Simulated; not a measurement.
## PtSb in the rocksalt structure

Computed with an electronic-structure code (plane waves, PAW, 420 eV cutoff): PBE, scalar-relativistic, no spin polarisation, 12×12×12 k-mesh, Gaussian smearing of 0.05 eV. The datasets are the program's generated set soft_2.

```
Pt Sb
1.0
     0.00000    2.77466    2.77466
     2.77466    0.00000    2.77466
     2.77466    2.77466    0.00000
Pt Sb
1 1
Direct
  0.50000 0.50000 0.50000
  0.00000 0.00000 0.00000
```

This is a trial structure; measured cells of the compound in the Crystallography Open Database are in space group P63/mmc.

The cell has space group Fm-3m (read at 0.01 Å). In it the stress is 0.01, 0.01, 0.01, 0.00, 0.00, 0.00 GPa and the largest force component 0.000 eV/Å. Each change below starts from this cell, without further relaxation. Stress is in GPa, positive in compression, in the order xx, yy, zz, yz, xz, xy; energies are counted from the cell above and are free energies with the smearing's entropy, which match forces and stress in a metal.

What happens when atom 2 (Sb) is moved by 0.02 Å along x?

The energy changes by 0.6 meV per cell, and the force on it along the shift is -0.059 eV/Å (−F/u = 2.96 eV/Å²). Stress: 0.07, 0.01, 0.01, 0.00, 0.00, 0.00.
```
atom  Fx (eV/Å)     Fy     Fz
 Pt1      0.059  0.000  0.000
 Sb2     -0.059  0.000  0.000
```

What happens when atom 1 (Pt) is moved by 0.05 Å along z?

The energy changes by 3.7 meV per cell, and the force on it along the shift is -0.152 eV/Å (−F/u = 3.03 eV/Å²). Stress: 0.01, 0.01, 0.37, 0.00, 0.00, 0.00.
```tsv
atom	Fx (eV/Å)	Fy	Fz
Pt1	0.000	0.000	-0.152
Sb2	0.000	0.000	0.152
```
In a harmonic crystal the energy would rise by −½F·u = ½ × 3.03 × 0.05² eV = 3.8 meV, which matches.

What stress follows from an engineering strain of -2 % in xx, atoms carried along?

5.42, 1.30, 1.30, 0.00, 0.00, 0.00 GPa; the energy changes by 13.8 meV per cell.
The change of the stress over the strain gives a clamped-atom stiffness of about 270 GPa for this component, a secant value that lies under the elastic constant in tension and over it in compression, by several per cent for each per cent of strain.
In a harmonic crystal the energy would rise by V(½Cε² − σ₀ε), with σ₀ the stress of the unstrained cell, = 14.5 meV, close to the run's value; the rest has the sign of the anharmonic part, which a secant stiffness overstates.

What stress follows from an engineering strain of 3 % in xx, atoms carried along?

-5.87, -1.66, -1.66, 0.00, 0.00, 0.00 GPa; the energy changes by 24.6 meV per cell.
The change of the stress over the strain gives a clamped-atom stiffness of about 196 GPa for this component, a secant value that lies under the elastic constant in tension and over it in compression, by several per cent for each per cent of strain.
In a harmonic crystal the energy would rise by V(½Cε² − σ₀ε), with σ₀ the stress of the unstrained cell, = 23.4 meV, close to the run's value; the rest has the sign of the anharmonic part, which a secant stiffness overstates.

All atoms and the cell are disturbed at random:
```xyz
2
Lattice="0.0476 2.7318 2.7801 2.8189 0.0192 2.8085 2.8076 2.7488 0.0305" Properties=species:S:1:pos:R:3 pbc="T T T"
Pt    2.8063    2.7574    2.7862
Sb    0.0307   -0.0075    0.0234
```
Give the energy change, the stress and the forces.

16.7 meV per cell; stress 0.23, 3.70, 0.59, 0.01, -0.23, -0.13 GPa.
| atom | Fx (eV/Å) | Fy | Fz |
| --- | --- | --- | --- |
| Pt1 | 0.157 | -0.065 | 0.131 |
| Sb2 | -0.157 | 0.065 | -0.131 |

All atoms and the cell are disturbed at random:
```
CELL_PARAMETERS angstrom
0.01356 2.76894 2.79610
2.77486 0.00354 2.80611
2.77926 2.78336 -0.00086
ATOMIC_POSITIONS crystal
Pt 0.48377 0.49140 0.51060
Sb 0.01623 0.00860 0.98940
```
Give the energy change, the stress and the forces.

27.8 meV per cell; stress -0.31, -0.42, 0.69, -0.01, -0.02, -0.04 GPa.
```
atom  Fx (eV/Å)      Fy      Fz
 Pt1     -0.032   0.090   0.381
 Sb2      0.032  -0.090  -0.381
```

These numbers lack spin–orbit coupling. The cell is a metal with an odd number of electrons, and spin polarisation wasn't tried.

Run times: 7 timed runs behind this (PBE single point; inputs of 2 atoms) took 2.8 to 27 s of wall time each (median 7.7 s), on 2 threads of Arm Neoverse V2. Launch command: `dft run input.yaml --threads 2 --pin off --max-ram 2662MiB --backend cpu --events-out ev --progress --plain --runs-dir out`. The hosts were shared, so the times are rough. The program was a development build.
